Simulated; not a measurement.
A relaxed cell of HfSn₃Se₈ is given with its symmetry left out. The cell was found from a structure generator's guess, not taken from experiment.

These are results of DFT PBE, scalar-relativistic, plane waves, PAW, not measurements. Cutoff 420 eV, Γ-centred mesh, Gaussian smearing, no spin polarisation.

```yaml
crystal:
  lattice:
    - [7.71333, 0.00000, 0.00000]
    - [-3.85666, 6.67994, 0.00000]
    - [0.00000, 0.00000, 6.98727]
  atoms:
    - { symbol: Hf, position: [0.00000, 0.00000, 0.00000] }
    - { symbol: Sn, position: [0.50000, 0.50000, 0.00000] }
    - { symbol: Sn, position: [0.50000, 0.00000, 0.00000] }
    - { symbol: Sn, position: [0.00000, 0.50000, 0.00000] }
    - { symbol: Se, position: [0.83607, 0.67213, 0.77103] }
    - { symbol: Se, position: [0.83607, 0.16393, 0.77103] }
    - { symbol: Se, position: [0.33333, 0.66667, 0.77364] }
    - { symbol: Se, position: [0.32787, 0.16393, 0.77103] }
    - { symbol: Se, position: [0.67213, 0.83607, 0.22897] }
    - { symbol: Se, position: [0.66667, 0.33333, 0.22636] }
    - { symbol: Se, position: [0.16393, 0.83607, 0.22897] }
    - { symbol: Se, position: [0.16393, 0.32787, 0.22897] }
```

Formation energies are uncorrected and refer to the elements' standard structures at the same level. The references include grey tin.

Q: What space group does it have?

A: P-3m1 (No. 164), with Hf and Sn ordered on cadmium iodide sites. Conventional cell: a = 7.713 Å, c = 6.987 Å. Around Hf lie 6 Se at 2.71 Å; Sn is surrounded by 6 Se at 2.73–2.76 Å; Se on a site of symmetry m is surrounded by 1 Hf at 2.71 Å and 2 Sn at 2.76 Å; around Se on a site of symmetry 3m lie 3 Sn at 2.73 Å.

Q: What is its formation energy per atom?

A: −0.549 eV/atom. A negative formation energy is needed for stability but isn't enough: competing phases decide.

Q: Is it a metal?

A: No, the gap on the 6×6×6 mesh is 0.27 eV.

The last run used a 6×6×6 mesh for its 12-atom cell and Gaussian smearing of 0.01 eV. No dispersion correction is applied, so the spacing and binding between layers, chains or molecules are poorly described. These runs have no spin–orbit coupling, which can matter for Hf. Kohn–Sham gaps at this level usually fall short of measured ones. The reference form of Se is held partly by dispersion forces, which this level lacks. Small gaps are read on the mesh alone, and bands can cross between its points. A later test with randomly moved atoms came back to the same energy, though modes that don't fit the test's cell weren't probed.

Wall times with 12 atoms in the input, where recorded: PBE single point, 7.5 s; PBE cell relaxation, 60 s. They ran on 4 threads of Arm Neoverse V1. Launch command: `dft run input.yaml --threads 4 --pin off --max-ram 8192MiB --backend cpu --events-out ev --progress --plain --runs-dir out`. Each time covers all that its run computed. The hosts were shared, and the program was a development build.
